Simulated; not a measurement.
Input and steps of a relaxation of cell and atoms on Zr₂Se₃S₃ in the borrowed Ce2In3Sn3 type (No. 47) (a PAW code, PBEsol). It starts from a supercell of the PBEsol minimum, slightly strained and with each coordinate displaced at random by about 0.1 Å.

```yaml
crystal:
  lattice:
    - [3.652880426, 0.0017908147, -0.0147480833]
    - [0.0027059396, 5.5761397496, -0.0102066312]
    - [-0.0296927317, -0.0135997073, 7.4186211196]
  atoms:
    - { symbol: Zr, position: [0.0076844924, -0.0163416531, 0.2439411825] }
    - { symbol: Zr, position: [0.0097498725, 0.0215905934, 0.746465626] }
    - { symbol: Se, position: [0.4729634597, 0.5260266106, 0.2556601728] }
    - { symbol: Se, position: [0.4940763644, 0.4725709696, 0.7516616176] }
    - { symbol: Se, position: [-0.0186152877, 0.4875479682, 0.5027311314] }
    - { symbol: S, position: [-0.0257713519, 0.517764572, -0.0020665556] }
    - { symbol: S, position: [0.4843393291, 0.0148643651, 0.5118542994] }
    - { symbol: S, position: [0.4865459374, -0.0115848209, 0.0052520356] }
kpoints:
  mp_grid: { grid: [6, 4, 2] }
hamiltonian:
  xc: pbesol
scf:
  occupations: { method: fermi_dirac, width: 0.05 }
relax:
  f_tol: 0.01
  cell: {}
  max_steps: 120
output:
  write_density: true
  write_potential: true
  elf: true
  volumetric_format: npy
```

Of the 30 recorded frames of the trajectory, 18 are shown, each with positions in Å and forces in eV/Å. Some frames, the last among them, repeat a geometry solved again on a basis re-selected at its cell; pressure is positive in compression.

Step 1: energy 0.0 meV/atom from step 1, largest force component 0.834 eV/Å, pressure +0.58 GPa
```xyz
8
Lattice="3.6529 0.0018 -0.0147 0.0027 5.5761 -0.0102 -0.0297 -0.0136 7.4186" Properties=species:S:1:pos:R:3:forces:R:3 pbc="T T T"
Zr    0.0208   -0.0944    1.8098   -0.0049   -0.6975    0.1099
Zr    0.0135    0.1103    5.5374   -0.1664    0.7518    0.4421
Se    1.7215    2.9306    1.8843   -0.2148    0.2129   -0.5997
Se    1.7838    2.6258    5.5642   -0.1904   -0.1184    0.7607
Se   -0.0816    2.7118    3.7249    0.0500    0.1790    0.0842
S    -0.0927    2.8871   -0.0202    0.0721   -0.1009    0.2374
S     1.7541    0.0768    3.7900    0.2695   -0.7804   -0.8338
S     1.7771   -0.0638    0.0319    0.1849    0.5535   -0.2008
```

Step 2: energy -64.5 meV/atom from step 1, largest force component 1.152 eV/Å, pressure +0.71 GPa
```xyz
8
Lattice="3.6169 0.0013 -0.0133 0.0018 5.5298 -0.0191 -0.0261 -0.0251 7.5237" Properties=species:S:1:pos:R:3:forces:R:3 pbc="T T T"
Zr    0.0427   -0.2593    1.7978   -0.0796   -1.1517   -0.1029
Zr    0.0359    0.2509    5.5929   -0.0460    1.0827   -0.2057
Se    1.6694    2.9482    1.8833   -0.0627   -0.0067   -0.1838
Se    1.7353    2.5743    5.7521   -0.0713   -0.1723   -0.1890
Se   -0.1029    2.7379    3.8180    0.0287   -0.3244    0.2696
S    -0.1079    2.8418    0.0370    0.0647    0.2501    0.3467
S     1.7725   -0.0982    3.7514    0.0909    0.4625    0.0856
S     1.7921    0.0595   -0.0087    0.0753   -0.1403   -0.0205
```

Step 3: energy -108.8 meV/atom from step 1, largest force component 0.639 eV/Å, pressure +2.44 GPa
```xyz
8
Lattice="3.5886 -0.0016 -0.0125 -0.0026 5.5480 -0.0308 -0.0239 -0.0407 7.5743" Properties=species:S:1:pos:R:3:forces:R:3 pbc="T T T"
Zr    0.0475   -0.4446    1.7892   -0.3235   -0.6014   -0.2162
Zr    0.0425    0.4334    5.6106   -0.1896    0.4126   -0.3953
Se    1.6421    2.9669    1.8862    0.2377   -0.6388    0.0798
Se    1.7097    2.5405    5.8385    0.1860    0.5286   -0.4749
Se   -0.1094    2.7290    3.8674    0.0259   -0.1608    0.2354
S    -0.1120    2.8458    0.0653    0.0645    0.2413    0.3800
S     1.7723   -0.1064    3.7322   -0.0046    0.5491    0.2885
S     1.7878    0.0747   -0.0352    0.0037   -0.3304    0.1027
```

Step 4: energy -160.8 meV/atom from step 1, largest force component 0.884 eV/Å, pressure +1.90 GPa
```xyz
8
Lattice="3.5794 -0.0082 -0.0118 -0.0128 5.7410 -0.0463 -0.0224 -0.0617 7.5768" Properties=species:S:1:pos:R:3:forces:R:3 pbc="T T T"
Zr    0.0265   -0.6600    1.7576   -0.3750   -0.0526   -0.1363
Zr    0.0272    0.6311    5.5722   -0.2746   -0.4225   -0.0969
Se    1.6503    3.0049    1.9091    0.2558   -0.7443    0.1415
Se    1.7174    2.6478    5.8541    0.2341    0.8842   -0.3235
Se   -0.0979    2.8070    3.8967    0.0106    0.3036   -0.0766
S    -0.1001    2.9468    0.0901    0.0762   -0.0232    0.3017
S     1.7566   -0.0820    3.7086    0.0259    0.3150    0.1483
S     1.7666    0.0562   -0.0563    0.0469   -0.2601    0.0419
```

Step 5: energy -203.6 meV/atom from step 1, largest force component 0.252 eV/Å, pressure +0.83 GPa
```xyz
8
Lattice="3.5493 -0.0145 -0.0060 -0.0228 5.9865 -0.0941 -0.0109 -0.1260 7.4566" Properties=species:S:1:pos:R:3:forces:R:3 pbc="T T T"
Zr    0.0024   -0.8372    1.6527   -0.1493   -0.1801   -0.0407
Zr   -0.0011    0.7324    5.4138   -0.1324   -0.0396    0.0590
Se    1.6596    3.0166    1.9639    0.1266    0.1093    0.1818
Se    1.7158    2.8101    5.8078    0.0756   -0.1107    0.0235
Se   -0.0827    3.0754    3.9143    0.0289    0.1880   -0.2515
S    -0.0876    2.9018    0.1854    0.0369   -0.0080   -0.0994
S     1.7447    0.0123    3.5492    0.0177    0.1537   -0.0503
S     1.7530   -0.0716   -0.2028   -0.0040   -0.1130    0.1774
```

Step 6: energy -205.8 meV/atom from step 1, largest force component 0.566 eV/Å, pressure -2.48 GPa
```xyz
8
Lattice="3.5270 -0.0046 -0.0102 -0.0081 6.1081 -0.1751 -0.0182 -0.2338 7.6684" Properties=species:S:1:pos:R:3:forces:R:3 pbc="T T T"
Zr   -0.0589   -0.9083    1.5994    0.0481    0.1014   -0.1422
Zr   -0.0314    0.6359    5.4527   -0.0098   -0.2349   -0.1564
Se    1.6873    3.1656    2.1336   -0.0088   -0.1951   -0.3780
Se    1.7337    2.6652    5.9960   -0.0143   -0.0461    0.0167
Se   -0.0505    3.2020    4.0900    0.0283    0.0482    0.1001
S    -0.0530    2.8611    0.2220    0.0016    0.2845    0.5664
S     1.7181    0.1359    3.5067    0.0015   -0.0177    0.1157
S     1.7233   -0.1789   -0.2482   -0.0467    0.0600   -0.1224
```

Task: How does the relaxation go on, and where does it end?

Result: The middle of the trajectory is left out here.
Step 7: energy -226.7 meV/atom from step 1, largest force component 0.592 eV/Å, pressure -1.04 GPa
```xyz
8
Lattice="3.4719 -0.0060 -0.0062 -0.0101 6.0718 -0.1614 -0.0099 -0.2155 7.6125" Properties=species:S:1:pos:R:3:forces:R:3 pbc="T T T"
Zr   -0.0571   -0.8686    1.4949    0.0565    0.0835   -0.0664
Zr   -0.0387    0.5534    5.2894    0.0090   -0.3686   -0.0910
Se    1.6720    3.2035    2.2346    0.0003   -0.0471   -0.3168
Se    1.7132    2.5548    6.0562   -0.0670   -0.2027    0.0040
Se   -0.0376    3.3442    4.2061   -0.0023    0.0773   -0.1548
S    -0.0517    2.7968    0.3716    0.0179    0.3852    0.5919
S     1.6925    0.2150    3.3581    0.0021    0.1143   -0.0164
S     1.6920   -0.2413   -0.3919   -0.0165   -0.0418    0.0493
```

Step 8: energy -245.1 meV/atom from step 1, largest force component 0.490 eV/Å, pressure +0.73 GPa
```xyz
8
Lattice="3.4300 -0.0058 -0.0026 -0.0097 6.0004 -0.1271 -0.0025 -0.1699 7.5671" Properties=species:S:1:pos:R:3:forces:R:3 pbc="T T T"
Zr   -0.0423   -0.7583    1.4573    0.0032    0.0047   -0.0772
Zr   -0.0368    0.3941    5.1713    0.0106   -0.0930    0.2064
Se    1.6555    3.2475    2.2944    0.0130    0.1176   -0.1677
Se    1.6916    2.4018    6.0966   -0.0612   -0.3106   -0.2052
Se   -0.0335    3.3900    4.2803   -0.0282    0.4899   -0.1821
S    -0.0570    2.8179    0.4943    0.0497    0.0662    0.3473
S     1.6774    0.3754    3.2332    0.0019   -0.1205   -0.1361
S     1.6726   -0.3163   -0.4697    0.0110   -0.1544    0.2144
```

Step 9: energy -260.2 meV/atom from step 1, largest force component 0.426 eV/Å, pressure +1.21 GPa
```xyz
8
Lattice="3.4345 -0.0035 -0.0017 -0.0063 5.9852 -0.1409 -0.0010 -0.1882 7.5210" Properties=species:S:1:pos:R:3:forces:R:3 pbc="T T T"
Zr   -0.0407   -0.7195    1.4084    0.0003   -0.0259    0.1804
Zr   -0.0376    0.2536    5.0833    0.0244    0.1248    0.1883
Se    1.6647    3.3146    2.3248   -0.0005   -0.0769   -0.4035
Se    1.6928    2.2310    6.0737   -0.0503   -0.1658   -0.4261
Se   -0.0322    3.5620    4.3168   -0.0213    0.1585   -0.1499
S    -0.0568    2.8160    0.5615    0.0426   -0.1198    0.2934
S     1.6826    0.4219    3.1370   -0.0136    0.1698   -0.0029
S     1.6749   -0.4090   -0.5127    0.0185   -0.0650    0.3203
```

Step 22: energy -414.9 meV/atom from step 1, largest force component 0.033 eV/Å, pressure +0.88 GPa
```xyz
8
Lattice="3.4810 0.0002 0.0002 -0.0005 7.2828 0.0327 -0.0006 0.0381 6.7631" Properties=species:S:1:pos:R:3:forces:R:3 pbc="T T T"
Zr   -0.0388   -1.0220    1.4293    0.0006   -0.0328   -0.0053
Zr   -0.0392    0.5383    4.6809   -0.0003   -0.0051    0.0035
Se    1.7011    4.2040    2.2920    0.0007    0.0095   -0.0038
Se    1.7008    2.3672    5.2567    0.0005   -0.0037   -0.0022
Se   -0.0394    5.1162    4.0122   -0.0002    0.0094    0.0032
S    -0.0390    3.8171    0.6385   -0.0004    0.0297    0.0103
S     1.7015    0.5117    2.6261   -0.0003   -0.0073   -0.0045
S     1.7020   -0.7609   -0.4758   -0.0006    0.0003   -0.0013
```

Step 23: energy -421.8 meV/atom from step 1, largest force component 0.321 eV/Å, pressure +0.66 GPa
```xyz
8
Lattice="3.4702 0.0003 0.0004 -0.0005 7.5616 0.0382 -0.0006 0.0446 6.6661" Properties=species:S:1:pos:R:3:forces:R:3 pbc="T T T"
Zr   -0.0387   -1.0884    1.4129    0.0001   -0.0374   -0.0353
Zr   -0.0391    0.5370    4.6100    0.0003    0.1752   -0.0919
Se    1.6959    4.4110    2.2863    0.0006    0.0157   -0.0174
Se    1.6956    2.3829    5.1837    0.0002   -0.0759   -0.0601
Se   -0.0392    5.3587    3.9881   -0.0005   -0.0361    0.0828
S    -0.0387    4.0113    0.6302   -0.0005    0.1013   -0.0222
S     1.6961    0.4993    2.5293    0.0002   -0.0585    0.3207
S     1.6967   -0.7595   -0.4614   -0.0004   -0.0833   -0.1767
```

Step 24: energy -427.0 meV/atom from step 1, largest force component 0.191 eV/Å, pressure +0.18 GPa
```xyz
8
Lattice="3.4733 0.0002 0.0003 -0.0009 7.8396 0.0230 -0.0008 0.0237 6.6497" Properties=species:S:1:pos:R:3:forces:R:3 pbc="T T T"
Zr   -0.0386   -1.1412    1.4146   -0.0002   -0.0545   -0.0018
Zr   -0.0392    0.5162    4.6184   -0.0002    0.1910   -0.0120
Se    1.6969    4.6300    2.2514    0.0003    0.0478   -0.0043
Se    1.6969    2.3774    5.1616    0.0004   -0.0951   -0.0692
Se   -0.0400    5.5696    3.9695    0.0013   -0.1405   -0.0191
S    -0.0391    4.2766    0.5657   -0.0013    0.0153    0.0574
S     1.6978    0.3984    2.5851   -0.0002    0.1022    0.0837
S     1.6984   -0.7784   -0.4671   -0.0001   -0.0662   -0.0347
```

Step 25 (rejected): energy -426.2 meV/atom from step 1, largest force component 0.366 eV/Å, pressure -0.10 GPa
```xyz
8
Lattice="3.4716 0.0002 0.0005 -0.0008 7.9647 0.0561 -0.0007 0.0673 6.5986" Properties=species:S:1:pos:R:3:forces:R:3 pbc="T T T"
Zr   -0.0387   -1.1548    1.4061    0.0004   -0.0001    0.0053
Zr   -0.0391    0.5963    4.5834   -0.0002   -0.3661   -0.0419
Se    1.6963    4.7539    2.2596    0.0003   -0.1476    0.1755
Se    1.6962    2.4304    5.1240    0.0006    0.0702    0.0327
Se   -0.0396    5.6382    3.9941   -0.0001    0.2268   -0.1734
S    -0.0390    4.3796    0.5846   -0.0003    0.1348   -0.0166
S     1.6970    0.4193    2.5557   -0.0001   -0.0176    0.0553
S     1.6975   -0.8310   -0.4958   -0.0005    0.0998   -0.0368
```

Step 26: energy -428.0 meV/atom from step 1, largest force component 0.028 eV/Å, pressure -0.01 GPa
```xyz
8
Lattice="3.4764 0.0000 0.0003 -0.0011 7.8960 0.0453 -0.0008 0.0532 6.6456" Properties=species:S:1:pos:R:3:forces:R:3 pbc="T T T"
Zr   -0.0388   -1.1379    1.4168    0.0011   -0.0249   -0.0277
Zr   -0.0392    0.5455    4.6113   -0.0005   -0.0068    0.0047
Se    1.6982    4.6896    2.2727    0.0004    0.0084    0.0044
Se    1.6984    2.3939    5.1479    0.0006    0.0151    0.0010
Se   -0.0399    5.6071    3.9865    0.0001    0.0236    0.0115
S    -0.0394    4.3380    0.5910   -0.0010    0.0200    0.0088
S     1.6994    0.4179    2.5851   -0.0005   -0.0147   -0.0058
S     1.6998   -0.8033   -0.4796   -0.0001   -0.0207    0.0033
```

Step 27: energy -428.1 meV/atom from step 1, largest force component 0.039 eV/Å, pressure -0.01 GPa
```xyz
8
Lattice="3.4743 0.0003 0.0004 -0.0006 7.9704 0.0807 -0.0007 0.1000 6.6281" Properties=species:S:1:pos:R:3:forces:R:3 pbc="T T T"
Zr   -0.0387   -1.1420    1.4045    0.0002    0.0388   -0.0083
Zr   -0.0392    0.5748    4.5860   -0.0003    0.0242    0.0030
Se    1.6977    4.7697    2.3118    0.0005   -0.0114    0.0095
Se    1.6974    2.4213    5.1373    0.0006    0.0105   -0.0266
Se   -0.0395    5.7000    4.0182   -0.0003   -0.0065   -0.0119
S    -0.0389    4.4105    0.6266    0.0000   -0.0140    0.0075
S     1.6983    0.4279    2.5592   -0.0003   -0.0045    0.0087
S     1.6988   -0.8202   -0.4935   -0.0004   -0.0370    0.0182
```

Step 28: energy -428.2 meV/atom from step 1, largest force component 0.032 eV/Å, pressure +0.01 GPa
```xyz
8
Lattice="3.4755 0.0002 0.0004 -0.0007 7.9721 0.0728 -0.0007 0.0896 6.6222" Properties=species:S:1:pos:R:3:forces:R:3 pbc="T T T"
Zr   -0.0387   -1.1430    1.4022    0.0000   -0.0096    0.0320
Zr   -0.0392    0.5699    4.5866   -0.0001    0.0106   -0.0191
Se    1.6983    4.7670    2.3036    0.0001    0.0078    0.0044
Se    1.6983    2.4194    5.1259    0.0001   -0.0031    0.0010
Se   -0.0396    5.6958    4.0070   -0.0001    0.0034   -0.0020
S    -0.0391    4.4068    0.6220   -0.0001   -0.0059   -0.0168
S     1.6988    0.4223    2.5616    0.0000   -0.0032   -0.0017
S     1.6992   -0.8243   -0.4925    0.0001    0.0001    0.0021
```

Step 29: energy -428.2 meV/atom from step 1, largest force component 0.006 eV/Å, pressure 0.00 GPa
```xyz
8
Lattice="3.4749 0.0002 0.0004 -0.0007 7.9693 0.0728 -0.0007 0.0895 6.6252" Properties=species:S:1:pos:R:3:forces:R:3 pbc="T T T"
Zr   -0.0387   -1.1440    1.4051    0.0001   -0.0014    0.0034
Zr   -0.0392    0.5709    4.5878    0.0000   -0.0009   -0.0037
Se    1.6980    4.7642    2.3047    0.0001   -0.0012   -0.0057
Se    1.6980    2.4200    5.1267    0.0001    0.0018   -0.0004
Se   -0.0396    5.6935    4.0088    0.0000    0.0013    0.0016
S    -0.0391    4.4039    0.6205    0.0000    0.0023    0.0042
S     1.6985    0.4218    2.5632    0.0000   -0.0004    0.0000
S     1.6989   -0.8221   -0.4910   -0.0002   -0.0015    0.0005
```

Step 30: energy -428.5 meV/atom from step 1, largest force component 0.006 eV/Å, pressure +0.01 GPa
```xyz
8
Lattice="3.4749 0.0002 0.0004 -0.0007 7.9693 0.0728 -0.0007 0.0895 6.6252" Properties=species:S:1:pos:R:3:forces:R:3 pbc="T T T"
Zr   -0.0387   -1.1440    1.4051    0.0001   -0.0015    0.0038
Zr   -0.0392    0.5709    4.5878    0.0000   -0.0003   -0.0033
Se    1.6980    4.7642    2.3047    0.0001   -0.0009   -0.0061
Se    1.6980    2.4200    5.1267    0.0001    0.0010   -0.0008
Se   -0.0396    5.6935    4.0088    0.0000    0.0015    0.0016
S    -0.0391    4.4039    0.6205    0.0000    0.0025    0.0044
S     1.6985    0.4218    2.5632    0.0000   -0.0008   -0.0001
S     1.6989   -0.8221   -0.4910   -0.0002   -0.0015    0.0006
```

The walk took 28 steps, besides SCFs solved again on a fresh basis, and changed the volume by +21.4 %. The last SCF, on a fresh basis, lies 429 meV an atom below the first. Final cell: space group Pm (No. 6), monoclinic; conventional cell a = 6.626 Å, b = 3.475 Å, c = 7.970 Å, β = 91.3°, 22.93 Å³ an atom. Around Zr lie 5 S at 2.57–2.61 Å and 3 Se at 2.77–2.82 Å; around Zr lie 3 Se at 2.59–2.92 Å and 4 S at 2.67 Å; around Se lie 2 S at 2.45 Å and 2 Se at 2.61 Å and 2 Zr at 2.82 Å; around Se lie 2 Zr at 2.59 Å; around Se lie 2 Se at 2.61 Å and 2 Zr at 2.77–2.92 Å; around S lie 2 Se at 2.45 Å and 1 Zr at 2.57 Å; around S lie 4 Zr at 2.61–2.67 Å; around S lie 4 Zr at 2.59–2.67 Å.

Command: `dft run input.yaml --threads 4 --pin off --max-ram 4608MiB --backend cpu --events-out ev --progress --plain --runs-dir out`. It took 3.5 min on 4 threads of Arm Neoverse V2, with other jobs on the host, load about 0.5 per core; peak host memory 0.63 GiB.

These are computed values for a spin-unpolarised cell that may be hypothetical; none is a measurement.
